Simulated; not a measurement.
The elements of this relaxed trial crystal are hidden behind letters.

```
lattice vectors (Å)
  -3.1083    3.1083    6.2168
   3.1083   -3.1083    6.2168
   3.1083    3.1083   -6.2168
fractional positions
X 0.0000 0.0000 0.0000
Z 0.7500 0.2500 0.5000
Z 0.5000 0.5000 0.0000
Z 0.2500 0.7500 0.5000
Q 0.3754 0.3754 0.5008
Q 0.1253 0.6246 0.0000
Q 0.8747 0.8747 0.4992
Q 0.6246 0.1253 0.0000
```

Method: DFT PBE, scalar-relativistic, plane waves, PAW. Settings of the last relaxation (8-atom cell): 420 eV, 8×8×8 k points, Gaussian smearing of 0.01 eV, no spin polarisation.

| Quantity | Value |
| --- | --- |
| Space group | I-42m (No. 121) |
| Conventional cell | a = 6.217 Å, c = 12.434 Å |
| Volume per atom | 30.03 Å³ |
| Density | 5.00 g/cm³ |
| Formation energy | −0.165 eV/atom |
| Gap on the 8×8×8 mesh of the 8-atom cell | 0.09 eV |

Energies are uncorrected and count from the elements' standard states at the same level.

**Question.** X is a p-block element of period 3, Z is a p-block element of period 4 and Q is a p-block element of period 5. Which elements are they?

**Answer.** X = Al, Z = Ga, Q = Sb, so the formula is AlGa3Sb4. Density times volume gives a mean mass of 5.00 × 30.03/1.6605 = 90.4 u per atom, and this set has 90.4 u. Al is surrounded by 4 Sb at 2.69 Å; Ga on a site of symmetry -4 has 4 Sb at 2.69 Å; around Sb lie 3 Ga at 2.69 Å and 1 Al at 2.69 Å; 1 more site not described. Other sets within the hints have nearly the same mass, so mass alone doesn't settle it; this one was computed.

These runs have no spin–orbit coupling, which can matter for Sb. Kohn–Sham gaps at this level usually fall short of measured ones. The missing spin–orbit coupling can work the other way here. A later test with randomly moved atoms came back to the same energy, though modes that don't fit the test's cell weren't probed.

Wall-clock times with 8 atoms in the input, where recorded: PBE single point, 3.1 s; PBE cell relaxation, 29 s. They ran on 4 threads of Intel Xeon 6975P-C (Granite Rapids). Launch command: `dft run input.yaml --threads 4 --pin off --max-ram 8192MiB --backend cpu --events-out ev --progress --plain --runs-dir out`. The times give a sense of scale, and aren't a controlled comparison. The hosts were shared with other jobs. The program was a development build.
